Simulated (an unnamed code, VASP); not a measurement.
## Mo: VASP beside the unnamed code

```xyz
2
Lattice="0.0000 2.6283 2.6283 2.6283 0.0000 2.6283 2.6283 2.6283 0.0000" Properties=species:S:1:pos:R:3 pbc="T T T"
Mo    2.6283    2.6283    2.6283
Mo    3.9424    3.9424    3.9424
```

Alike in both runs: task relaxation of cell and atoms; functional r2SCAN; k mesh 6 × 6 × 6; occupations gaussian, width 0.1 eV; no spin polarisation.

|  | VASP | unnamed code |
| --- | --- | --- |
| version | VASP 6.6.1 | unnamed code |
| potentials or method | VASP PAW PBE potentials, release 64 (Mo_sv) | scalar-relativistic, plane waves, PAW |
| plane-wave cutoff (eV) | 600 | 500 |
| valence electrons in the cell | 28 | 28 |

```tsv
	VASP	unnamed code	unnamed code less VASP
gap on the k mesh at the Fermi level, each at its own relaxed structure (eV)	none	none	-
relaxed volume (Å³/atom)	22.63	22.41	-0.219
relaxed cell length with the largest relative difference (Å)	4.000	3.987	-0.0129
energy change over the relaxation (meV/atom)	-460	-425	+35.8
```

A gap of «none» marks a metal or a gap that the smearing closes.

Caveats: the volume moved by over 15 % (VASP); the PAW data sets were made with another functional, which shifts forces and pressure a little (VASP).
